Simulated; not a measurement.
Theory: DFT PBE, scalar-relativistic, plane waves, PAW. Cutoff 420 eV, Γ-centred meshes of about 0.25 Å⁻¹ or finer for metals and 0.3 Å⁻¹ for insulators (2π included), Gaussian smearing. Collinear spin where magnetic atoms keep a moment.

Structures of MnRuN2, relaxed with PBE:

A. (ferromagnetic moments up to 0.6 μB)

```cif
data_structure
_symmetry_space_group_name_H-M 'P-4m2'
_symmetry_Int_Tables_number 115
_cell_length_a 3.0086
_cell_length_b 3.0086
_cell_length_c 4.6786
_cell_angle_alpha 90.000
_cell_angle_beta 90.000
_cell_angle_gamma 90.000
_cell_volume 42.35
loop_
_atom_site_label
_atom_site_type_symbol
_atom_site_symmetry_multiplicity
_atom_site_Wyckoff_symbol
_atom_site_fract_x
_atom_site_fract_y
_atom_site_fract_z
_atom_site_occupancy
Mn1 Mn 1 a 0.00000 0.00000 0.00000 1
Ru1 Ru 1 c 0.50000 0.50000 0.50000 1
N1 N 2 g 0.00000 0.50000 0.21726 1
```

B. (ferromagnetic moments up to 0.5 μB)

```cif
data_structure
_symmetry_space_group_name_H-M 'P-6m2'
_symmetry_Int_Tables_number 187
_cell_length_a 2.6388
_cell_length_b 2.6388
_cell_length_c 6.3691
_cell_angle_alpha 90.000
_cell_angle_beta 90.000
_cell_angle_gamma 120.000
_cell_volume 38.41
loop_
_atom_site_label
_atom_site_type_symbol
_atom_site_symmetry_multiplicity
_atom_site_Wyckoff_symbol
_atom_site_fract_x
_atom_site_fract_y
_atom_site_fract_z
_atom_site_occupancy
Mn1 Mn 1 a 0.00000 0.00000 0.00000 1
Ru1 Ru 1 d 0.33333 0.66667 0.50000 1
N1 N 2 h 0.33333 0.66667 0.81402 1
```

With PBE the energies per atom relative to A are: B +202 meV.

Question: What do the differences become with r2SCAN (500 eV) at these PBE geometries?

Answer: The order stays A < B.

```tsv
cell	group	coarse PBE screen (meV/atom, to 10)	PBE, fine mesh (meV/atom)	r2SCAN at the PBE cell (meV/atom)	r2SCAN pressure (GPa)	gap PBE (eV)	gap r2SCAN (eV)
A	P-4m2	0	0	0	-3.7	0.00	0.00
B	P-6m2	160	202	236	-5.2	0.00	0.00
```

Energies count from A, gaps are read on the mesh, and pressure is positive in compression.

Cells relaxed within their symmetry can be saddle points.

Wall time of the runs, where recorded: r2SCAN single point (2 runs, 4 atoms), 1.8 to 1.9 min each on one thread; PBE cell relaxation (2 runs, 4 atoms), 3.2 to 13 min each on one thread; PBE phonon run, 19 min on 3 threads. They ran on Intel Xeon at 2.7 GHz. Launch command of the longest: `dft run input.yaml --threads 3 --pin off --max-ram 7680MiB --backend cpu --events-out ev --progress --plain --runs-dir out`. This isn't a like-for-like benchmark. The hosts were shared with other jobs. The program was a development build.
